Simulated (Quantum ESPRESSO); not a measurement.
# CdSe: valence-band photoemission, part 2 of 10

Wanted: projected DOS of CdSe, weighted into photoemission and X-ray emission spectra, at several levels of theory. Spin–orbit coupling is left out of the bands throughout.

Quantum ESPRESSO 7.5; DFT, PBEsol, plane waves, ultrasoft GBRV pseudopotentials, scalar-relativistic.

So far. Step 2 (The base run: self-consistent run): At this level the gap is 0.55 eV on the k-mesh of the self-consistent run, which can miss the band edges.

The database entry behind the starting cell differs from later determinations by our own check (inner coordinate of an old entry), so it need not match the best structure at ambient conditions.

## Step 3: The base run: levels for the DOS

The levels for the density of states are solved on the fixed potential, without another SCF cycle.

nscf.in reads:

```
&control
  calculation = 'nscf'
  prefix = 'pes'
  outdir = './tmp'
  pseudo_dir = './pp'
  verbosity = 'high'
/
&system
  ibrav = 0
  nat = 4
  ntyp = 2
  ecutwfc = 40.0
  ecutrho = 200.0
  occupations = 'smearing'
  nbnd = 30
  smearing = 'fd'
  degauss = 0.00147
/
&electrons
  conv_thr = 2.4e-08
  mixing_beta = 0.5
  electron_maxstep = 120
  diago_full_acc = .true.
/
ATOMIC_SPECIES
Cd 112.4140 cd_pbesol_v1.uspp.F.UPF
Se 78.9710 se_pbesol_v1.uspp.F.UPF
CELL_PARAMETERS angstrom
 4.300000000 0.000000000 0.000000000
 -2.150000000 3.723909236 0.000000000
 0.000000000 0.000000000 7.020000000
ATOMIC_POSITIONS crystal
Cd 0.666666667 0.333333333 0.500000000
Cd 0.333333333 0.666666667 0.000000000
Se 0.666666667 0.333333333 0.885000000
Se 0.333333333 0.666666667 0.385000000
K_POINTS automatic
12 12 6 0 0 0
```

The run is started by

```bash
$ OMP_NUM_THREADS=1 mpirun -n 4 pw.x -nk 4 -in nscf.in > nscf.out
```

The program printed:

```text
[banner, memory and clock lines left out]
Program PWSCF v.7.5 starts

          URL

     Atomic positions and unit cell read from directory:
     ./tmp/pes.save/

     Message from routine setup:
     using ibrav=0 with symmetry is DISCOURAGED, use correct ibrav instead

     G-vector sticks info

     bravais-lattice index     =            0
     lattice parameter (alat)  =       8.1258  a.u.
     unit-cell volume          =     758.5798 (a.u.)^3
     number of atoms/cell      =            4
     number of atomic types    =            2
     number of electrons       =        36.00
     number of Kohn-Sham states=           30
     kinetic-energy cutoff     =      40.0000  Ry
     charge density cutoff     =     200.0000  Ry
     Exchange-correlation= SLA  PW   PSX  PSC
                           (   1   4  10   8   0   0   0)

     celldm(1)=   8.125822  celldm(2)=   0.000000  celldm(3)=   0.000000
     celldm(4)=   0.000000  celldm(5)=   0.000000  celldm(6)=   0.000000

     crystal axes: (cart. coord. in units of alat)
               a(1) = (   1.000000   0.000000   0.000000 )
               a(2) = (  -0.500000   0.866025   0.000000 )
               a(3) = (   0.000000   0.000000   1.632558 )

     reciprocal axes: (cart. coord. in units 2 pi/alat)
               b(1) = (  1.000000  0.577350 -0.000000 )
               b(2) = (  0.000000  1.154701  0.000000 )
               b(3) = (  0.000000 -0.000000  0.612536 )

     PseudoPot. # 1 for Cd read from file:
     ./pp/cd_pbesol_v1.uspp.F.UPF
     Pseudo is Ultrasoft + core correction, Zval = 12.0
     Generated by new atomic code, or converted to UPF format
     Using radial grid of  889 points,  6 beta functions with:
                l(1) =   0
                l(2) =   0
                l(3) =   1
                l(4) =   1
                l(5) =   2
                l(6) =   2
     Q(r) pseudized with  6 coefficients,  rinner =    1.000   1.000   1.000
                                                       1.000   1.000

     PseudoPot. # 2 for Se read from file:
     ./pp/se_pbesol_v1.uspp.F.UPF
     Pseudo is Ultrasoft + core correction, Zval =  6.0
     Generated by new atomic code, or converted to UPF format
     Using radial grid of  877 points,  6 beta functions with:
                l(1) =   0
                l(2) =   0
                l(3) =   1
                l(4) =   1
                l(5) =   2
                l(6) =   2
     Q(r) pseudized with  8 coefficients,  rinner =    1.300   1.300   1.300
                                                       1.300   1.300

     atomic species   valence    mass     pseudopotential
     Cd               12.00   112.41400     Cd( 1.00)
     Se                6.00    78.97100     Se( 1.00)

     12 Sym. Ops. (no inversion) found ( 6 have fractional translation)

                                    s                        frac. trans.

      isym =  1     identity

 cryst.   s( 1) = (     1          0          0      )
                  (     0          1          0      )
                  (     0          0          1      )

 cart.    s( 1) = (  1.0000000  0.0000000  0.0000000 )
                  (  0.0000000  1.0000000  0.0000000 )
                  (  0.0000000  0.0000000  1.0000000 )

      isym =  2     180 deg rotation - cart. axis [0,0,1]

 cryst.   s( 2) = (    -1          0          0      )    f =(  0.0000000 )
                  (     0         -1          0      )       (  0.0000000 )
                  (     0          0          1      )       ( -0.5000000 )

 cart.    s( 2) = ( -1.0000000  0.0000000  0.0000000 )    f =(  0.0000000 )
                  (  0.0000000 -1.0000000  0.0000000 )       (  0.0000000 )
                  (  0.0000000  0.0000000  1.0000000 )       ( -0.8162791 )

      isym =  3      60 deg rotation - cryst. axis [0,0,1]

 cryst.   s( 3) = (     1          1          0      )    f =( -0.0000000 )
                  (    -1          0          0      )       (  0.0000000 )
                  (     0          0          1      )       ( -0.5000000 )

 cart.    s( 3) = (  0.5000000 -0.8660254  0.0000000 )    f =( -0.0000000 )
                  (  0.8660254  0.5000000  0.0000000 )       (  0.0000000 )
                  (  0.0000000  0.0000000  1.0000000 )       ( -0.8162791 )

      isym =  4      60 deg rotation - cryst. axis [0,0,-1]

 cryst.   s( 4) = (     0         -1          0      )    f =( -0.0000000 )
                  (     1          1          0      )       (  0.0000000 )
                  (     0          0          1      )       ( -0.5000000 )

 cart.    s( 4) = (  0.5000000  0.8660254  0.0000000 )    f =( -0.0000000 )
                  ( -0.8660254  0.5000000  0.0000000 )       (  0.0000000 )
                  (  0.0000000  0.0000000  1.0000000 )       ( -0.8162791 )

      isym =  5     120 deg rotation - cryst. axis [0,0,1]

 cryst.   s( 5) = (     0          1          0      )
                  (    -1         -1          0      )
                  (     0          0          1      )

 cart.    s( 5) = ( -0.5000000 -0.8660254  0.0000000 )
                  (  0.8660254 -0.5000000  0.0000000 )
                  (  0.0000000  0.0000000  1.0000000 )

      isym =  6     120 deg rotation - cryst. axis [0,0,-1]

 cryst.   s( 6) = (    -1         -1          0      )
                  (     1          0          0      )
                  (     0          0          1      )

 cart.    s( 6) = ( -0.5000000  0.8660254  0.0000000 )
                  ( -0.8660254 -0.5000000  0.0000000 )
                  (  0.0000000  0.0000000  1.0000000 )

      isym =  7     inv. 180 deg rotation - cart. axis [0,1,0]

 cryst.   s( 7) = (     1          0          0      )    f =( -0.0000000 )
                  (    -1         -1          0      )       (  0.0000000 )
                  (     0          0          1      )       ( -0.5000000 )

 cart.    s( 7) = (  1.0000000  0.0000000  0.0000000 )    f =( -0.0000000 )
                  (  0.0000000 -1.0000000  0.0000000 )       (  0.0000000 )
                  (  0.0000000  0.0000000  1.0000000 )       ( -0.8162791 )

      isym =  8     inv. 180 deg rotation - cart. axis [1,0,0]

 cryst.   s( 8) = (    -1          0          0      )
                  (     1          1          0      )
                  (     0          0          1      )

 cart.    s( 8) = ( -1.0000000  0.0000000  0.0000000 )
                  (  0.0000000  1.0000000  0.0000000 )
                  (  0.0000000  0.0000000  1.0000000 )

      isym =  9     inv. 180 deg rotation - cryst. axis [1,-1,0]

 cryst.   s( 9) = (     0          1          0      )    f =( -0.0000000 )
[...]
1.0000   1.0000   1.0000   1.0000   1.0000   1.0000   1.0000   1.0000
     1.0000   1.0000   0.0000   0.0000   0.0000   0.0000   0.0000   0.0000
     0.0000   0.0000   0.0000   0.0000   0.0000   0.0000

          k = 0.0000 0.0000 0.1021 (  3261 PWs)   bands (ev):

    -7.4305  -7.1018  -2.7094  -2.7094  -2.6610  -2.6610  -2.6315  -2.3418
    -2.3418  -2.2843  -2.2843  -2.0958   1.1159   4.4468   4.5034   4.5034
     5.1416   5.1416   6.4237   7.2311  10.9647  11.0122  11.0122  11.9684
    11.9684  12.3992  14.4212  14.7938  14.7938  16.0729

     occupation numbers
     1.0000   1.0000   1.0000   1.0000   1.0000   1.0000   1.0000   1.0000
     1.0000   1.0000   1.0000   1.0000   1.0000   1.0000   1.0000   1.0000
     1.0000   1.0000   0.0000   0.0000   0.0000   0.0000   0.0000   0.0000
     0.0000   0.0000   0.0000   0.0000   0.0000   0.0000

          k = 0.0000 0.0000 0.2042 (  3231 PWs)   bands (ev):

    -7.3610  -7.1709  -2.7013  -2.7013  -2.6733  -2.6733  -2.5735  -2.3277
    -2.3277  -2.2946  -2.2946  -2.2868   1.7370   3.4953   4.6306   4.6306
     4.9984   4.9984   7.1228   7.3499  10.6566  11.1349  11.1349  11.6179
    11.6671  11.6671  14.6392  15.3943  15.3943  15.6496

     occupation numbers
     1.0000   1.0000   1.0000   1.0000   1.0000   1.0000   1.0000   1.0000
[...]
0.0000   0.0000   0.0000   0.0000   0.0000   0.0000

          k = 0.0000 0.0000-0.3063 (  3218 PWs)   bands (ev):

[...]
11.3604  11.3604  15.0709  15.0709  16.2837  16.2837

     occupation numbers
[...]
0.0000   0.0000   0.0000   0.0000   0.0000   0.0000

          k = 0.0000 0.0962 0.0000 (  3249 PWs)   bands (ev):

[...]
12.2768  12.6201  13.9270  14.4171  15.0502  15.7409

     occupation numbers
[...]
0.0000   0.0000   0.0000   0.0000   0.0000   0.0000

          k = 0.0000 0.0962 0.1021 (  3242 PWs)   bands (ev):

[...]
12.1388  12.4856  14.2056  14.6363  15.1112  16.1504

     occupation numbers
[...]
0.0000   0.0000   0.0000   0.0000   0.0000   0.0000

          k = 0.0000 0.0962 0.2042 (  3231 PWs)   bands (ev):

[...]
11.8315  12.0247  14.6897  15.2454  15.5323  15.8288

     occupation numbers
[...]
0.0000   0.0000   0.0000   0.0000   0.0000   0.0000

          k = 0.0000 0.0962-0.3063 (  3226 PWs)   bands (ev):

[...]
11.5174  11.5174  15.1943  15.1943  16.1467  16.1467

     occupation numbers
[...]
0.0000   0.0000   0.0000   0.0000   0.0000   0.0000

          k = 0.0000 0.1925 0.0000 (  3228 PWs)   bands (ev):

[...]
occupation numbers
[...]
k = 0.0000 0.1925 0.1021 (  3237 PWs)   bands (ev):

[...]
occupation numbers
[...]
k = 0.0000 0.1925 0.2042 (  3232 PWs)   bands (ev):

[...]
occupation numbers
[...]
k = 0.0000 0.1925-0.3063 (  3218 PWs)   bands (ev):

[...]
occupation numbers
[...]
k = 0.0000 0.2887 0.0000 (  3240 PWs)   bands (ev):

[...]
occupation numbers
[...]
k = 0.0000 0.2887 0.1021 (  3250 PWs)   bands (ev):

[...]
occupation numbers
[...]
k = 0.0000 0.2887 0.2042 (  3244 PWs)   bands (ev):

[...]
occupation numbers
[...]
k = 0.0000 0.2887-0.3063 (  3228 PWs)   bands (ev):

[...]
occupation numbers
[...]
k = 0.0000 0.3849 0.0000 (  3238 PWs)   bands (ev):

[...]
k = 0.0000 0.3849 0.1021 (  3239 PWs)   bands (ev):

[...]
k = 0.0000 0.3849 0.2042 (  3248 PWs)   bands (ev):

[...]
k = 0.0000 0.3849-0.3063 (  3254 PWs)   bands (ev):

[...]
k = 0.0000 0.4811 0.0000 (  3232 PWs)   bands (ev):

[...]
k = 0.0000 0.4811-0.3063 (  3266 PWs)   bands (ev):

[...]
k = 0.0000-0.5774 0.0000 (  3234 PWs)   bands (ev):

[...]
k = 0.0000-0.5774 0.1021 (  3246 PWs)   bands (ev):

[...]
k = 0.0000-0.5774 0.2042 (  3230 PWs)   bands (ev):

[...]
k = 0.0000-0.5774-0.3063 (  3248 PWs)   bands (ev):

[...]
k = 0.0833 0.1443-0.3063 (  3218 PWs)   bands (ev):

[...]
k = 0.0833 0.2406-0.3063 (  3226 PWs)   bands (ev):

[...]
k = 0.0833 0.3368-0.3063 (  3238 PWs)   bands (ev):

[...]
k = 0.0833 0.4330-0.3063 (  3254 PWs)   bands (ev):

[...]
k = 0.0833 0.5292-0.3063 (  3250 PWs)   bands (ev):

[...]
k = 0.1667 0.2887-0.3063 (  3242 PWs)   bands (ev):

[...]
k = 0.1667 0.3849-0.3063 (  3236 PWs)   bands (ev):

[...]
k = 0.1667 0.4811-0.3063 (  3242 PWs)   bands (ev):

[...]
k = 0.1667 0.5774-0.3063 (  3238 PWs)   bands (ev):

[...]
k = 0.2500 0.4330 0.1021 (  3239 PWs)   bands (ev):

[...]
k = 0.2500 0.4330 0.2042 (  3242 PWs)   bands (ev):

[...]
k = 0.2500 0.4330-0.3063 (  3234 PWs)   bands (ev):

[...]
k = 0.2500 0.5292 0.0000 (  3250 PWs)   bands (ev):

[...]
occupation numbers
[...]
k = 0.2500 0.5292 0.1021 (  3246 PWs)   bands (ev):

[...]
occupation numbers
[...]
k = 0.2500 0.5292 0.2042 (  3236 PWs)   bands (ev):

[...]
occupation numbers
[...]
k = 0.2500 0.5292-0.3063 (  3242 PWs)   bands (ev):

[...]
occupation numbers
[...]
k = 0.3333 0.5774 0.0000 (  3228 PWs)   bands (ev):

[...]
12.8180  12.8180  14.2230  15.6083  15.6083  15.9739

     occupation numbers
[...]
0.0000   0.0000   0.0000   0.0000   0.0000   0.0000

          k = 0.3333 0.5774 0.1021 (  3237 PWs)   bands (ev):

[...]
13.4101  13.4101  14.1628  15.0826  15.7399  15.7399

     occupation numbers
[...]
0.0000   0.0000   0.0000   0.0000   0.0000   0.0000

          k = 0.3333 0.5774 0.2042 (  3237 PWs)   bands (ev):

[...]
13.8091  13.8091  14.0406  14.2822  16.3504  16.3504

     occupation numbers
[...]
1.0000   1.0000   1.0000   1.0000   1.0000   1.0000   1.0000   1.0000
     1.0000   1.0000   0.0000   0.0000   0.0000   0.0000   0.0000   0.0000
     0.0000   0.0000   0.0000   0.0000   0.0000   0.0000

          k = 0.3333 0.5774-0.3063 (  3252 PWs)   bands (ev):

    -6.9667  -6.9667  -2.5323  -2.5323  -2.5206  -2.5206  -2.3453  -2.3453
    -2.3447  -2.3447  -1.8892  -1.8892   0.9889   0.9889   2.6452   2.6452
     4.1093   4.1093   8.8813   8.8813  10.9885  10.9885  11.3144  11.3144
    13.8674  13.8674  14.0032  14.0032  16.9209  16.9209

     occupation numbers
     1.0000   1.0000   1.0000   1.0000   1.0000   1.0000   1.0000   1.0000
     1.0000   1.0000   1.0000   1.0000   1.0000   1.0000   1.0000   1.0000
     1.0000   1.0000   0.0000   0.0000   0.0000   0.0000   0.0000   0.0000
     0.0000   0.0000   0.0000   0.0000   0.0000   0.0000

     the Fermi energy is     5.4815 ev
     (compare with:     5.4783 eV, computed in scf)

     XML data file, pseudopotentials, collected wavefunctions

                                        0.00s GPU  (    1156 calls)
```

Elapsed: 57 s, on 4 MPI ranks of Arm Neoverse V1, shared host; 3.8 min of CPU time.

This step gave:

```yaml
fermi_energy: 5.482 eV
```

(Part 2 of 10 ends here.)

[Logs are printed without paths, hosts, clocks, repeated set-up lines and the standing remarks that a program may print on its own settings, such as how far it seeks lower states.]

[Hosts, paths, dates, database ids (printed as entryN), source tags and the programs' standing remarks are cut or masked in the printed files.]

[Maps of the electrostatic potential energy from the unnamed code leave out the sawtooth potential of an applied field or a dipole correction, so their vacuum need not be flat; work functions include it.]

[Peak lists hold at most the 14 tallest peaks of each spectrum; further lines can be left out.]
